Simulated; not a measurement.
# SiTe2: the cell at several levels of theory, part 2 of 2

The system is SiTe2 (CdCl2 type), a generated structure that needn't be the ground state.

Plane waves.

**3. Relaxing with r2SCAN+rVV10**

The cell of step 2 is the starting point.

input.yaml reads:

```yaml
crystal:
  lattice:
    - [1.8627252892, 1.0754449472, 6.5880388032]
    - [-1.8627252892, 1.0754449472, 6.5880388032]
    - [0.0, -2.1508898943, 6.5880388032]
  atoms:
    - { symbol: Si, position: [0.0, 0.0, 0.0] }
    - { symbol: Te, position: [0.2498002164, 0.2498002164, 0.2498002164] }
    - { symbol: Te, position: [0.7501997836, 0.7501997836, 0.7501997836] }
kpoints:
  mp_grid: { grid: [8, 8, 8] }
hamiltonian:
  xc: r2scan
  dispersion: rvv10
scf:
  occupations: { method: fermi_dirac, width: 0.02 }
relax:
  f_tol: 0.005
  cell: {}
output:
  write_density: true
  write_potential: true
  elf: true
  volumetric_format: npy
```

Command:

```sh
$ dft run input.yaml --threads 2 --pin off --max-ram 2211MiB --backend cpu --events-out ev --progress --plain --runs-dir out
```

Log:

```text
Warning: RAYON_NUM_THREADS=2 ignored (pool sized by the plan → 2); use --threads N
basis.fft_grid_basis auto: the FFT boxes are laid along the combinations [[1, -1, 0], [0, 1, 0], [0, -1, 1]] of the cell's own vectors, 3.725, 6.930 and 3.725 Å long. The dense box has 32×60×32 points. Along the cell's own vectors, as sized, it would have 60×60×60, 3.52 times as many. Of the 12 symmetry operations that the crystal satisfies within crystal.symmetry.tolerance (time reversal apart; of a slab, those that keep its plane) the dense box along the cell's own vectors carries 12, and the one as laid loses 8 of those. basis.fft_grid_basis: typed keeps the cell's own vectors: state it where this run's energies or levels are differenced outside the engine with another run's, or held beside a run that keeps those vectors. Those combinations have planes normal to reciprocal vector 3, as the cell's own vectors have. Each planar average written beside output.write_density, output.write_potential has a row for each plane of the box: 32. The volumetric files lie along those combinations, not along the cell's own vectors: a cube or XSF file states them, and fields.json those of NumPy files.
Engine: dft, aarch64-unknown-linux-gnu
Pseudopotentials: kind: paw
Pseudopotential: Si, paw, valence charge 4, recommended cutoff 500 eV (meta_gga), Si.paw
Pseudopotential: Te, paw, valence charge 16, recommended cutoff 500 eV (meta_gga), Te.paw
Functional definition: r2SCAN+rVV10
  parameter k0 = 0.174
  parameter k1 = 0.065
  parameter a1 = 4.9479
  exchange = r2scan_x(k0 = k0, k1 = k1, a1 = a1)
  correlation = r2scan_c + rvv10(11.95, 0.0093)
Crystal: 3 atoms, lattice volume = 79.185 Å³
Basis set: ecut = 500 eV, 2005 PW (Γ), FFT grids on a1−a2, a2, −a2+a3, exchange–correlation on 128×240×128 points (64 copies of the dense FFT grid, shifted against one another)
Bands: 22, of which v1, the nominal top of the filled ones, is band 18 counted from 1 (17 counted from 0)
Symmetry: 12 space group operations
Space group: R-3m (ITA 166), of the structure as read, at distance tolerance 4.3e-5 Å
k-points: 65 of 512
Non-local potential: Si, projectors of the file, l = 0: 2, l = 1: 2, l = 2: 2
Non-local potential: Te, projectors of the file, l = 0: 2, l = 1: 2, l = 2: 2, l = 3: 2
PAW form: soft (Blöchl's): semilocal exchange-correlation on the pseudo side does not see the compensation charge
rVV10 density: all electrons in the spheres
PAW frozen core: Si, regenerated for the run's functional (the file was generated under x = pbe(κ = 0.804, μ = 0.2195149727645171), c = pbe(β = 0.06672455060314922))
PAW frozen core: Te, regenerated for the run's functional (the file was generated under x = pbe(κ = 0.804, μ = 0.2195149727645171), c = pbe(β = 0.06672455060314922))
PAW one-centre angular grid: Si, 302 points (default); XC on 160 Gauss nodes
PAW one-centre angular grid: Te, 590 points (default); XC on 160 Gauss nodes
Initial density: superposition of atomic densities (neutral atoms: chi_scale 0, normalization atom), corrected by the library's trained network
Initial wavefunctions: pseudopotential atomic-orbital guess
Functional: x = r2scan, c = r2scan + rvv10(b = 11.95, C = 0.0093); τ floored in thin density (d = 2e-4 eV/Å³)
SCF iter   1: F=—  HF=-14624.036148 eV  |F-HF|=—  |Δ(HF+E_count)|=         —  Δρ=3.72e-3  dr2=1.96e-2  dr2_τ=6.00e-3  ethr=1.77e-3  ⟨swp⟩=7.2  Hψ=7531  notcnv=0
preconditioner: auto → Kerker (q_TF=auto, 2.392 Å⁻¹)  [metal: Δε(μ)=0.023 eV  Ē_g=9.096 eV  σ=0.020 eV  W_gap=0.27  n_scr=22 (ndim 8)  ℏωp=16.7 eV  f_vac=0.008  D(μ)=1.65/eV (n_scr^D=4)]
SCF iter   2: F=—  HF=-14624.071216 eV  |F-HF|=—  |Δ(HF+E_count)|=   3.51e-2  Δρ=2.40e-3  dr2=7.67e-3  dr2_τ=3.73e-5  ethr=5.44e-5  ⟨swp⟩=2.9  Hψ=2841  notcnv=0
SCF iter   3: F=—  HF=-14624.070668 eV  |F-HF|=—  |Δ(HF+E_count)|=   5.48e-4  Δρ=6.18e-4  dr2=3.42e-4  dr2_τ=2.19e-5  ethr=2.13e-5  ⟨swp⟩=3.8  Hψ=2943  notcnv=0
SCF iter   4: F=—  HF=-14624.070532 eV  |F-HF|=—  |Δ(HF+E_count)|=   1.36e-4  Δρ=3.08e-4  dr2=1.11e-4  dr2_τ=1.31e-6  ethr=9.51e-7  ⟨swp⟩=2.0  Hψ=2573  notcnv=0
SCF iter   5: F=—  HF=-14624.070520 eV  |F-HF|=—  |Δ(HF+E_count)|=   1.21e-5  Δρ=9.40e-5  dr2=2.67e-5  dr2_τ=2.21e-7  ethr=3.08e-7  ⟨swp⟩=2.0  Hψ=2583  notcnv=0
SCF iter   6: F=—  HF=-14624.070516 eV  |F-HF|=—  |Δ(HF+E_count)|=   4.12e-6  Δρ=3.48e-5  dr2=2.94e-6  dr2_τ=1.17e-8  ethr=7.42e-8  ⟨swp⟩=2.0  Hψ=1778  notcnv=0
SCF iter   7: F=—  HF=-14624.070516 eV  |F-HF|=—  |Δ(HF+E_count)|=   5.12e-8  Δρ=8.89e-6  dr2=1.06e-7  dr2_τ=6.94e-10  ethr=8.16e-9  ⟨swp⟩=2.0  Hψ=1870  notcnv=0
SCF iter   8: F=-14624.070516 eV  HF=-14624.070516 eV  |F-HF|=1.61e-9  |Δ(HF+E_count)|=   1.32e-8  Δρ=2.55e-6  dr2=6.42e-9  dr2_τ=1.48e-10  ethr=2.78e-10  ⟨swp⟩=8.9  Hψ=8719  notcnv=0
SCF 1 converged in 8 iterations: F = -14624.070516 eV  dr2 = 6.42e-9
relax step   1: F+E_penalty+E_count = -14624.07051599 eV  Δ(F+E_penalty+E_count) = +0.000e0 eV  max|allowed force component| = 2.288e-1 eV/Å  Δτ_max = 0.0000 Å  P = +1.287 GPa  Ω = 79.185 Å³  (8 SCF iters, dr2 threshold 1.00e-7 eV, accepted)
Crystal: 3 atoms, lattice volume = 88.521 Å³
Basis set: ecut = 500 eV, 2233 PW (Γ), FFT grids on a1−a2, a2, −a2+a3, exchange–correlation on 128×240×128 points (64 copies of the dense FFT grid, shifted against one another)
rVV10 density: all electrons in the spheres
Initial density: handed on by an earlier stage of this run
Initial wavefunctions: those handed on with the density
iter 1 solved again at ethr=5.60e-5 eV; its pass at ethr=3.10e-3 eV (dr2=2.02e-2 eV) is discarded
SCF iter   1: F=—  HF=-14622.834767 eV  |F-HF|=—  |Δ(HF+E_count)|=         —  Δρ=6.23e-3  dr2=2.03e-2  dr2_τ=6.86e-1  ethr=5.60e-5  ⟨swp⟩=2.0  Hψ=9654  notcnv=0
preconditioner: auto → LDOS  [metal: Δε(μ)=0.028 eV  Ē_g=8.854 eV  σ=0.020 eV  W_gap=0.33  n_scr=22 (ndim 8)  ℏωp=15.8 eV  f_vac=0.071  D(μ)=2.02/eV (n_scr^D=16)  β→1.0]
SCF iter   2: F=—  HF=-14623.991506 eV  |F-HF|=—  |Δ(HF+E_count)|=    1.16e0  Δρ=4.43e-3  dr2=4.41e-2  dr2_τ=1.42e-4  ethr=5.60e-5  ⟨swp⟩=4.4  Hψ=3597  notcnv=0
SCF iter   3: F=—  HF=-14623.980685 eV  |F-HF|=—  |Δ(HF+E_count)|=   1.08e-2  Δρ=1.79e-3  dr2=2.44e-3  dr2_τ=1.14e-4  ethr=5.60e-5  ⟨swp⟩=3.0  Hψ=3068  notcnv=0
SCF iter   4: F=—  HF=-14623.981738 eV  |F-HF|=—  |Δ(HF+E_count)|=   1.05e-3  Δρ=1.19e-3  dr2=2.10e-3  dr2_τ=4.49e-5  ethr=6.78e-6  ⟨swp⟩=2.1  Hψ=2984  notcnv=0
SCF iter   5: F=—  HF=-14623.981169 eV  |F-HF|=—  |Δ(HF+E_count)|=   5.70e-4  Δρ=2.00e-4  dr2=2.55e-5  dr2_τ=1.04e-6  ethr=5.84e-6  ⟨swp⟩=2.0  Hψ=2864  notcnv=0
SCF iter   6: F=—  HF=-14623.981207 eV  |F-HF|=—  |Δ(HF+E_count)|=   3.76e-5  Δρ=2.84e-5  dr2=1.40e-6  dr2_τ=1.29e-8  ethr=7.09e-8  ⟨swp⟩=2.1  Hψ=2146  notcnv=0
SCF iter   7: F=-14623.981207 eV  HF=-14623.981207 eV  |F-HF|=2.83e-8  |Δ(HF+E_count)|=   4.64e-8  Δρ=9.58e-6  dr2=7.56e-8  dr2_τ=2.27e-9  ethr=8.33e-10  ⟨swp⟩=10.0  Hψ=10234  notcnv=0
SCF 2 converged in 7 iterations: F = -14623.981207 eV  dr2 = 7.56e-8
relax step   2: F+E_penalty+E_count = -14623.98120663 eV  Δ(F+E_penalty+E_count) = +8.931e-2 eV  max|allowed force component| = 8.308e-1 eV/Å  Δτ_max = 0.1945 Å  P = +0.293 GPa  Ω = 88.521 Å³  energy of the carried Pulay correction = -9.793e-4 eV  (7 SCF iters, dr2 threshold 3.00e-7 eV, rejected (line search))
Crystal: 3 atoms, lattice volume = 83.255 Å³
Basis set: ecut = 500 eV, 2095 PW (Γ), FFT grids on a1−a2, a2, −a2+a3, exchange–correlation on 128×240×128 points (64 copies of the dense FFT grid, shifted against one another)
rVV10 density: all electrons in the spheres
iter 1 solved again at ethr=1.20e-4 eV; its pass at ethr=3.10e-3 eV (dr2=4.32e-2 eV) is discarded
SCF iter   1: F=—  HF=-14624.061673 eV  |F-HF|=—  |Δ(HF+E_count)|=         —  Δρ=4.97e-3  dr2=4.64e-2  dr2_τ=2.58e-1  ethr=1.20e-4  ⟨swp⟩=2.0  Hψ=9254  notcnv=0
preconditioner: auto → LDOS  [metal: Δε(μ)=0.019 eV  Ē_g=8.980 eV  σ=0.020 eV  W_gap=0.22  n_scr=22 (ndim 8)  ℏωp=16.3 eV  f_vac=0.016  D(μ)=1.65/eV (n_scr^D=4)  β→1.0]
SCF iter   2: F=—  HF=-14624.106918 eV  |F-HF|=—  |Δ(HF+E_count)|=   4.52e-2  Δρ=3.09e-3  dr2=1.77e-2  dr2_τ=2.50e-4  ethr=1.20e-4  ⟨swp⟩=4.0  Hψ=3809  notcnv=0
SCF iter   3: F=—  HF=-14624.104674 eV  |F-HF|=—  |Δ(HF+E_count)|=   2.24e-3  Δρ=1.05e-3  dr2=9.51e-4  dr2_τ=1.83e-5  ethr=4.92e-5  ⟨swp⟩=4.0  Hψ=3290  notcnv=0
SCF iter   4: F=—  HF=-14624.104779 eV  |F-HF|=—  |Δ(HF+E_count)|=   1.05e-4  Δρ=5.12e-4  dr2=3.13e-4  dr2_τ=9.08e-6  ethr=2.64e-6  ⟨swp⟩=2.0  Hψ=2900  notcnv=0
SCF iter   5: F=—  HF=-14624.104714 eV  |F-HF|=—  |Δ(HF+E_count)|=   6.47e-5  Δρ=9.52e-5  dr2=6.30e-6  dr2_τ=1.09e-7  ethr=8.70e-7  ⟨swp⟩=2.0  Hψ=2342  notcnv=0
SCF iter   6: F=—  HF=-14624.104717 eV  |F-HF|=—  |Δ(HF+E_count)|=   3.29e-6  Δρ=1.89e-5  dr2=2.62e-7  dr2_τ=5.61e-9  ethr=1.75e-8  ⟨swp⟩=2.4  Hψ=2347  notcnv=0
SCF iter   7: F=—  HF=-14624.104717 eV  |F-HF|=—  |Δ(HF+E_count)|=   1.28e-7  Δρ=3.69e-6  dr2=1.17e-8  dr2_τ=2.80e-10  ethr=7.29e-10  ⟨swp⟩=2.0  Hψ=2448  notcnv=0
SCF iter   8: F=—  HF=-14624.104717 eV  |F-HF|=—  |Δ(HF+E_count)|=   9.70e-9  Δρ=7.48e-7  dr2=5.45e-10  dr2_τ=6.16e-12  ethr=3.26e-11  ⟨swp⟩=3.0  Hψ=2655  notcnv=0
SCF iter   9: F=—  HF=-14624.104717 eV  |F-HF|=—  |Δ(HF+E_count)|=  2.76e-10  Δρ=2.29e-7  dr2=4.61e-11  dr2_τ=9.05e-13  ethr=1.51e-12  ⟨swp⟩=2.0  Hψ=1953  notcnv=0
SCF iter  10: F=-14624.104717 eV  HF=-14624.104717 eV  |F-HF|=0.00e0  |Δ(HF+E_count)|=  1.09e-11  Δρ=1.98e-8  dr2=4.86e-13  dr2_τ=1.12e-14  ethr=1.00e-12  ⟨swp⟩=6.1  Hψ=6288  notcnv=0
SCF 3 converged in 10 iterations: F = -14624.104717 eV  dr2 = 4.86e-13
relax step   3: F+E_penalty+E_count = -14624.10471719 eV  Δ(F+E_penalty+E_count) = -3.420e-2 eV  max|allowed force component| = 3.882e-2 eV/Å  Δτ_max = 0.0725 Å  P = +0.111 GPa  Ω = 83.255 Å³  energy of the carried Pulay correction = -4.407e-4 eV  (10 SCF iters, accepted)
[... 11 lines left out ...]
relax step   4: F+E_penalty+E_count = -14624.10789783 eV  Δ(F+E_penalty+E_count) = -3.181e-3 eV  max|allowed force component| = 1.978e-2 eV/Å  Δτ_max = 0.0264 Å  P = +0.045 GPa  Ω = 84.479 Å³  energy of the carried Pulay correction = -5.690e-4 eV  (5 SCF iters, dr2 threshold 3.00e-7 eV, accepted)
[... 11 lines left out ...]
relax step   5: F+E_penalty+E_count = -14624.10824321 eV  Δ(F+E_penalty+E_count) = -3.454e-4 eV  max|allowed force component| = 2.082e-2 eV/Å  Δτ_max = 0.0079 Å  P = -0.051 GPa  Ω = 84.994 Å³  energy of the carried Pulay correction = -6.223e-4 eV  (5 SCF iters, dr2 threshold 2.34e-7 eV, accepted)
[... 9 lines left out ...]
relax step   6: F+E_penalty+E_count = -14624.10831992 eV  Δ(F+E_penalty+E_count) = -7.671e-5 eV  max|allowed force component| = 9.174e-4 eV/Å  Δτ_max = 0.0001 Å  P = -0.005 GPa  Ω = 84.916 Å³  energy of the carried Pulay correction = -6.143e-4 eV  (4 SCF iters, dr2 threshold 6.63e-8 eV, accepted)
rVV10 density: all electrons in the spheres
Initial wavefunctions: pseudopotential atomic-orbital guess (no wavefunctions were taken with the density)
iter 1 solved again at ethr=2.56e-7 eV; its pass at ethr=3.10e-3 eV (dr2=9.21e-5 eV) is discarded
SCF iter   1: F=—  HF=-14624.109004 eV  |F-HF|=—  |Δ(HF+E_count)|=         —  Δρ=8.19e-5  dr2=3.39e-7  dr2_τ=1.70e-6  ethr=2.56e-7  ⟨swp⟩=3.1  Hψ=11142  notcnv=0
SCF iter   2: F=—  HF=-14624.109067 eV  |F-HF|=—  |Δ(HF+E_count)|=   6.30e-5  Δρ=8.18e-6  dr2=3.27e-8  dr2_τ=1.68e-9  ethr=9.43e-10  ⟨swp⟩=2.8  Hψ=2735  notcnv=0
SCF iter   3: F=—  HF=-14624.109067 eV  |F-HF|=—  |Δ(HF+E_count)|=   2.96e-8  Δρ=2.57e-6  dr2=6.40e-9  dr2_τ=4.68e-10  ethr=9.09e-11  ⟨swp⟩=2.0  Hψ=2604  notcnv=0
SCF iter   4: F=—  HF=-14624.109067 eV  |F-HF|=—  |Δ(HF+E_count)|=   2.75e-9  Δρ=5.64e-7  dr2=3.28e-10  dr2_τ=2.89e-11  ethr=1.78e-11  ⟨swp⟩=2.0  Hψ=2606  notcnv=0
SCF iter   5: F=—  HF=-14624.109067 eV  |F-HF|=—  |Δ(HF+E_count)|=  3.27e-10  Δρ=2.53e-7  dr2=1.36e-10  dr2_τ=3.52e-12  ethr=1.00e-12  ⟨swp⟩=2.0  Hψ=2607  notcnv=0
SCF iter   6: F=-14624.109067 eV  HF=-14624.109067 eV  |F-HF|=1.09e-11  |Δ(HF+E_count)|=    0.00e0  Δρ=8.41e-8  dr2=1.07e-11  dr2_τ=1.16e-13  ethr=1.00e-12  ⟨swp⟩=6.5  Hψ=7097  notcnv=0
SCF 7 converged in 6 iterations: F = -14624.109067 eV  dr2 = 1.07e-11
relax step   7: F+E_penalty+E_count = -14624.10906660 eV  Δ(F+E_penalty+E_count) = -7.467e-4 eV  max|allowed force component| = 9.887e-4 eV/Å  Δτ_max = 0.0000 Å  P = +0.000 GPa  Ω = 84.916 Å³  stress off target by 8.35e-3 GPa  SCF on the basis re-selected at this cell (its energy is not comparable with the rows above)  (6 SCF iters)
basis re-selected at this cell: Δ(F+E_penalty+E_count) = -7.467e-4 eV, ΔP = +0.006 GPa vs the last step (what re-selecting the basis moved, of the pressure what is left beyond the Pulay correction that the steps carried, after the strain that the cell walked since its last selection, with what the two solves' SCF thresholds leave and, on support functions, any second-order correction that the steps lacked; it is no measure of the basis error at this ecutwfc). This SCF's stress stands 8.35e-3 GPa from its target on what of the cell is left free (relax.cell.stress_tol is 5.00e-2 GPa) and its largest allowed force component is 9.89e-4 eV/Å (relax.f_tol is 5.00e-3 eV/Å): within both
SCF converged after 6 iterations
Free energy (F): -14624.109067 eV
Harris-Foulkes:  -14624.109067 eV  (|F-HF|=1.09e-11)
Internal energy: -14624.107585 eV  (E = F + TS)
E sigma→0 (E₀):  -14624.108326 eV
Entropy (-TS):   -0.001482 eV (-0.494 meV/atom)
Fermi energy:    8.218924 eV
--- Per-component energies (eV) ---
  E_band       = -543.119425
  E_kinetic    = 401.883270
  E_local      = -2738.054223  (includes V_loc(G=0)·N_el)
  E_nonlocal   = -597.260721
  E_hartree    = 1716.390949
  E_xc         = -277.427927
  E_vxc        = -272.736730  (∫ρ·V_xc dr)
  E_paw        = -9892.172984  (= ΣΔE_a)
  E_vpaw       = -785.431631  (= ΣTr[D̂ρ^β])
  E_aug_tail   = 0.000033  (compensation charges beyond the density's cutoff)
  E_vtau       = 15.698681  (kinetic-family band-sum trace: ∫τ·v_τ [+ j·A + Jᵃ·Aᵃ] dr)
  E_ewald      = -3237.959260
  E_core_change = 0.493278  (= ΣΔE_core)
  E_smearing   = -0.001482  (= −TS)
  E_closure    = -0.000000  (closes the sum)
  Σ components = -14624.109067   (vs F -14624.109067, Δ=0.00e0)
--- Forces (eV/Å), atoms counted from 1 ---
  atom   1  Si     0.00000000     0.00000000    -0.00000000
  atom   2  Te     0.00000000    -0.00000000    -0.00098871
  atom   3  Te     0.00000000     0.00000000     0.00098871
  max |Σ_I F_I| component: 3.61e-20 eV/Å
--- Stress (GPa, compression-positive) ---
       -0.003535       0.000000      -0.000000
        0.000000      -0.003535       0.000000
       -0.000000       0.000000       0.008349
  P = ⅓ Tr σ = 0.0004 GPa (0.004 kbar)
--- Band table (eV; the first three rows and the last of 65) ---
  k-point 0: bands = ["-29.3256", "-29.3256", "-29.3250", "-29.3250", "-29.2779", "-29.2779", "-29.2745", "-29.2745", "-29.2621", "-29.2600", "-5.9358", "-3.7670", "1.3658", "7.2124", "7.5399", "7.5399", "8.1003", "8.1003", "9.5701", "11.6585", "11.6585", "11.8230"]
  k-point 1: bands = ["-29.3256", "-29.3250", "-29.3241", "-29.3235", "-29.2784", "-29.2780", "-29.2752", "-29.2747", "-29.2612", "-29.2592", "-5.7307", "-3.6220", "1.4857", "5.7725", "6.8454", "6.9281", "7.3946", "8.2977", "10.3999", "11.4349", "11.9720", "12.7879"]
  k-point 2: bands = ["-29.3258", "-29.3250", "-29.3205", "-29.3200", "-29.2796", "-29.2784", "-29.2769", "-29.2750", "-29.2591", "-29.2575", "-5.1317", "-3.2424", "1.5399", "3.8540", "5.3209", "6.0009", "7.1861", "8.0092", "9.3653", "12.2122", "12.7294", "12.9694"]
  k-point 64: bands = ["-29.3255", "-29.3255", "-29.3250", "-29.3250", "-29.2774", "-29.2774", "-29.2751", "-29.2751", "-29.2615", "-29.2606", "-5.8375", "-4.0426", "2.3423", "5.2768", "7.4802", "7.4802", "8.1841", "8.1841", "10.4476", "11.6190", "11.6190", "11.6909"]
--- Relaxed structure (6 steps of the walk, 5 accepted, 1 SCFs on fresh bases) ---
  F+E_penalty+E_count = -14624.10906660 eV   max|allowed force component| = 9.887e-4 eV/Å   (the final SCF, on the basis selected at the relaxed cell)
  cell:  # Å, volume = 84.9164 Å³
    - [1.8876948798863284, 1.0898611470676534, 6.879191629896341]
    - [-1.8876948798863284, 1.0898611470676534, 6.879191629896341]
    - [1.0571873794949664e-33, -2.1797222940830965, 6.879191629904612]
  atoms:
    - { symbol: Si, position: [2.285712611561959e-22, 2.285712611559539e-22, 2.2857126702191887e-22] }
    - { symbol: Te, position: [0.25519658621493, 0.25519658621493, 0.25519658621492997] }
    - { symbol: Te, position: [0.7448034137850701, 0.7448034137850701, 0.7448034137850699] }
```

It took 2.4 min on 2 threads of Arm Neoverse N1, shared host; peak memory 0.77 GiB.

Step by step:

```tsv
step	energy change (meV/atom)	largest force (eV/Å)	pressure (GPa)	volume (Å³/atom)
1	0.0	0.2288	1.29	26.395
2*	29.8	0.8308	0.29	29.507
3	-11.4	0.0388	0.11	27.752
4	-12.5	0.0198	0.04	28.160
5	-12.6	0.0208	-0.05	28.331
6	-12.6	0.0009	-0.01	28.305
7	-12.9	0.0010	0.00	28.305
```

A star marks a trial step that the optimiser took back.

Step 7 solves the same cell on a plane-wave basis chosen anew, so the energy can jump there without a move.

The table lists every geometry solved, with passes on a fresh basis, whose energies don't compare exactly with the rows above.

```
                       before   after   change
                a (Å)   3.725   3.775  +1.34 %
                c (Å)  19.764  20.638  +4.42 %
     volume (Å³/atom)  26.395  28.305  +7.24 %
shortest distance (Å)   2.711   2.711  -0.00 %
          space group    R-3m    R-3m     same
```

Axes a, b and c in the maps are those of this run's conventional cell (a, b, c = 3.775, 3.775, 20.638 Å).

Density in a lattice plane of the grid's cell (edges 3.78 and 20.64 Å, at 0.000 of the third edge), which holds Si and Te.

Values in e/Å³, 12 rows by 6 columns:
```
 0.08  0.12  0.28  0.43  0.28  0.12
 0.06  0.04  0.03  0.03  0.03  0.04
16.77  3.45  0.29  0.09  0.29  3.46
 0.12  0.14  0.21  0.27  0.21  0.14
 0.05  0.09  0.28  0.46  0.28  0.09
 0.01  0.02  0.03  0.04  0.03  0.02
 0.05  0.09  0.28  0.46  0.28  0.09
 0.12  0.14  0.21  0.27  0.21  0.14
16.77  3.46  0.29  0.09  0.29  3.45
 0.06  0.04  0.03  0.03  0.03  0.04
 0.08  0.12  0.28  0.43  0.28  0.12
 0.03  0.31  0.21  0.11  0.21  0.31
```
Columns run along the first of these edges and rows up along the second, over one cell in 6 and 12 even steps from the bottom left corner. Atoms in the plane (fractional): Si at (0.00, 0.00), Te at (0.00, 0.26), Te at (1.00, 0.74).

ELF in the same plane.

Ten even steps from ' ' (0.01) to '@' (0.76):
```
**##%%**%%##
  ::%%%%%%::
    ..==..  
@@@@++  ++@@
  --##..##--
++####==####
  ..**@@**..
  ::######::
  ::%%@@%%::
            
  ::%%@@%%::
  ::######::
  ..**@@**..
++####==####
  --##..##--
@@@@++  ++@@
    ..==..  
  ::%%%%%%::
**##%%**%%##
@@++++..++++
```
Columns run along the first of these edges and rows up along the second, over one cell in 6 and 20 even steps from the bottom left corner. Atoms in the plane (fractional): Si at (0.00, 0.00), Te at (0.00, 0.26), Te at (1.00, 0.74).

Both are smooth fields of the valence electrons: close to the nuclei they are not physical.

The highest ELF values outside the cores: 0.83 on the Si–Te line, 1.0 Å from Si; 0.80 beside Te, off the lines to its neighbours, 1.4 Å from Te.

**4. All levels compared**

This closing draws on all 2 parts.

| level | a (Å) | c (Å) | volume (Å³/atom) | space group | SCF geometries |
| --- | --- | --- | --- | --- | --- |
| PBE-D3(BJ) | 3.725 | 19.764 | 26.395 | R-3m | 10 |
| r2SCAN+rVV10 | 3.775 | 20.638 | 28.305 | R-3m | 7 |

In words: The first relaxation changed the volume by +6.5 % from the start. The volume runs from PBE-D3(BJ) (least) to r2SCAN+rVV10 (most), a spread of 7.2 %, or 2.4 % in length if all axes shared it alike.
